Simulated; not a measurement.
Strain and the gap of CaI2 (CdI2 type)

CaI2 (CdI2 type), relaxed with r2SCAN+rVV10. Space group P-3m1 (No. 164), trigonal; conventional cell a = 4.468 Å, c = 6.973 Å, 40.19 Å³ an atom. Around Ca lie 6 I at 3.13 Å; around I lie 3 Ca at 3.13 Å.

The axes x, y and z are those of this cell:
```
CELL_PARAMETERS angstrom
4.46800 0.00000 0.00000
-2.23400 3.86940 0.00000
0.00000 0.00000 6.97318
ATOMIC_POSITIONS crystal
Ca 0.00000 0.00000 0.00000
I 0.33333 0.66667 0.25409
I 0.66667 0.33333 0.74591
```

Unstrained: PBE gives an indirect gap of 3.474 eV, from Γ to M; the least direct gap is 4.195 eV at Γ. r2SCAN gives an indirect gap of 3.943 eV, from Γ to M; the least direct gap is 4.714 eV at k = (0, 1/3, 1/4). The HSE06 gap is indirect, 4.553 eV (Γ to M), below the direct gap of 5.207 eV at Γ. Meshes: PBE 6×6×4, r2SCAN 6×6×4, HSE06 6×6×4. Strains are changes of length per length. After each strain the atoms were relaxed again with r2SCAN+rVV10 in this cell and within any symmetry left, so distortions that break it or need a larger cell weren't tested; points keep the names that they have in the unstrained zone. The values are computed, spin-unpolarised, and not measurements.

Changes of the least gap in eV (an overlap counts as a negative gap):
```csv
strain,volume change (%),space group,PBE,r2SCAN,HSE06
uniaxial -1.0 % along z,-1.0,P-3m1,-0.049,-0.051,-0.055
isotropic -3.0 % on every length,-8.7,P-3m1,-0.253,-0.265,-0.292
"epitaxial -2.5 % in the xy plane, free normal strain +1.82 %",-3.2,P-3m1,+0.021,+0.024,+0.021
uniaxial -2.0 % along x,-2.0,C2/m,-0.028,-0.030,-0.035
```

Uniaxial -1.0 % along z, other directions held. HSE06: the gap goes from 4.553 to 4.498 eV (-0.055 eV); with r2SCAN the top three valence levels at Γ, grouped 1+2 from the top over 237 meV, become 1+2 over 276 meV. Stress change with PBE, compression positive: xx +0.09, yy +0.09, zz +0.20 GPa.

Isotropic -3.0 % on every length. HSE06: the gap goes from 4.553 to 4.261 eV (-0.292 eV); with r2SCAN the top three valence levels at Γ, grouped 1+2 from the top over 237 meV, become 1+2 over 229 meV. Stress change with PBE, compression positive: xx +1.89, yy +1.89, zz +1.60 GPa. For HSE06, dE_g/d ln V = 3.2 eV over this step.

Epitaxial -2.5 % in the xy plane, free normal strain +1.82 %. HSE06: the gap goes from 4.553 to 4.574 eV (+0.021 eV); with r2SCAN the top three valence levels at Γ, grouped 1+2 from the top over 237 meV, become 1+2 over 30 meV. Stress change with PBE, compression positive: xx +0.97, yy +0.97, zz +0.09 GPa.

Uniaxial -2.0 % along x, other directions held. HSE06: the gap goes from 4.553 to 4.518 eV (-0.035 eV); with r2SCAN the top three valence levels at Γ, grouped 1+2 from the top over 237 meV, become 1+1+1 over 232 meV. Stress change with PBE, compression positive: xx +0.68, yy +0.20, zz +0.19, yz -0.05 GPa.

Spin-orbit coupling is left out, which matters wherever the heavy atoms make up the band edges.

Coordinates of k points refer to the reciprocal vectors of the primitive cell of the runs.

The meshes of the hybrids are coarse, so their gaps aren't converged to the digits shown.

The splittings at Γ are without spin-orbit coupling, which is tenths of an eV in such compounds, regroups them and changes the shifts of the gap.

Wall times with 3 atoms in the input: PBE single point (5 runs), 1.5 to 2.8 s each; r2SCAN single point (5 runs), 3.1 to 6.9 s each; HSE06 single point (5 runs), 76 s to 1.9 min each. They ran on 4 threads of Arm Neoverse V2. Launch command: `dft run input.yaml --threads 4 --pin off --max-ram 4608MiB --backend cpu --events-out ev --progress --plain --runs-dir out`. Each time covers all that its run computed. The hosts were shared, and the program was a development build.
